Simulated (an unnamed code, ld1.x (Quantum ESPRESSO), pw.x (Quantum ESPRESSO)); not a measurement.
# Equation-of-state test of one TM potential (N (Z = 7))

nitrogen, norm-conserving Troullier–Martins (Kleinman–Bylander form), made with ld1.x (Quantum ESPRESSO) 7.5 (PBE, scalar-relativistic). Core [He], reference 2s2 2p3. Waves: 2p (bound): rc 2.30 bohr; 3d channel at 0.05 Ry: rc 1.85 bohr; 2s (bound): rc 0.85 bohr. Local part: the s channel. Core correction: none.

Atomic tests: cutoffs needed: 55 Ry and 140 Ry (the cutoffs (Ry, on a coarse ladder) from which the occupation-weighted sum of valence levels, in a spherical-Bessel basis at the reference potential, stays within 10 and 1 mRy of its value at 400 Ry); ghost test: no extra level below or beside the all-electron valence levels (p, d, s, f tested) (spherical-Bessel basis up to 400 Ry, 20 bohr box); configuration tests: 1 of 7 tests not solved or not reliable.

Crystal test: fcc N in pw.x 7.5, no spin, 18³ k-points, Fermi–Dirac smearing 0.01 Ry, cutoffs 170/680 Ry. The reference is all-electron LAPW (unnamed code) with the same functional, mesh and smearing; V0 and B0 come from Birch–Murnaghan fits to the pressures at five volumes. Errors are pseudo minus all-electron; Δ is the rms difference of the E(V) curves that follow from these fits, minima aligned, over ±6 % about the mean V0. Mesh and smearing are coarse, so the numbers serve the comparison and aren't converged zero-temperature values; the lattice is a test structure that the element need not adopt. Spin polarisation is left out.

All-electron: a0 = 3.123 Å (V0 = 7.61 Å³/atom), B0 = 177.0 GPa.

Task: How far does the potential miss the all-electron equation of state?

Result: mean pressure error (GPa): +3.31; a0 (Å): 3.142; a0 error (%): +0.61; B0 error (%): -2.9; Δ (meV/atom): 5.4. The largest radius (2.30 bohr) exceeds half the bond length (2.09 bohr), so the spheres overlap, which is one possible source of error among others. This is a poor potential for the solid. Atomic configuration tests: 1 of 7 tests not solved or not reliable.

| V (Å³/atom) | P all-electron (GPa) | P pseudo (GPa) |
| --- | --- | --- |
| 7.222 | 10.44 | 14.18 |
| 7.412 | 5.03 | 8.55 |
| 7.602 | 0.28 | 3.58 |
| 7.792 | -3.90 | -0.81 |
| 7.982 | -7.58 | -4.67 |

Task: At the middle volume, how do free energy and pressure move when the wave cutoff is lowered (ecutrho kept at four times it)?

Result:

| cutoff (Ry) | shift of F (meV/atom) | shift of P (GPa) |
| --- | --- | --- |
| 76 | +73.5 | +0.09 |
| 102 | +49.0 | -1.92 |
| 136 | +9.8 | -1.11 |

The run at the middle volume (195 k-points, 4 iterations) took about 28 s on one core of a shared host (Neoverse-V1, 32 threads, 247 GiB, load 26).
